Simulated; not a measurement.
NbCr₂: from a trial structure to a relaxed crystal

Theory: DFT PBE, scalar-relativistic, plane waves, PAW. Cutoff 420 eV, Γ-centred k mesh, Gaussian smearing, no spin polarisation in the final step.

This is the end of a relaxation of cell and atoms.

```yaml
crystal:
  lattice:
    - [4.08626, 0.00000, 0.00000]
    - [-2.04313, 3.53881, 0.00000]
    - [0.00000, 0.00000, 2.97744]
  atoms:
    - { symbol: Nb, position: [0.00000, 0.00000, 0.00000] }
    - { symbol: Cr, position: [0.33333, 0.66667, 0.50000] }
    - { symbol: Cr, position: [0.66667, 0.33333, 0.50000] }
```

Energies over the elements count from the elements' standard structures at the same level, with no empirical corrections.

**Question.** What space group does it have?

**Answer.** P6/mmm (No. 191). Conventional cell: a = 4.086 Å, c = 2.977 Å. Nb has 12 Cr at 2.79 Å and 2 Nb at 2.98 Å; Cr is coordinated by 3 Cr at 2.36 Å, 6 Nb at 2.79 Å and 2 Cr at 2.98 Å.

**Question.** What is its formation energy per atom?

**Answer.** 0.56 eV/atom.

**Question.** Is it a metal?

**Answer.** Yes, bands cross the Fermi level on the 12×12×16 mesh.

The final run used a 12×12×16 mesh on its 3-atom cell and 0.10 eV smearing. The k mesh leaves about 4 meV/atom of noise in metals. The cell came from a trial start, so NbCr₂ may not exist in this structure.

Cost: 4 runs of about 1.2 core-minutes in all, on Intel Xeon Platinum 8488C (Sapphire Rapids) (shared hosts).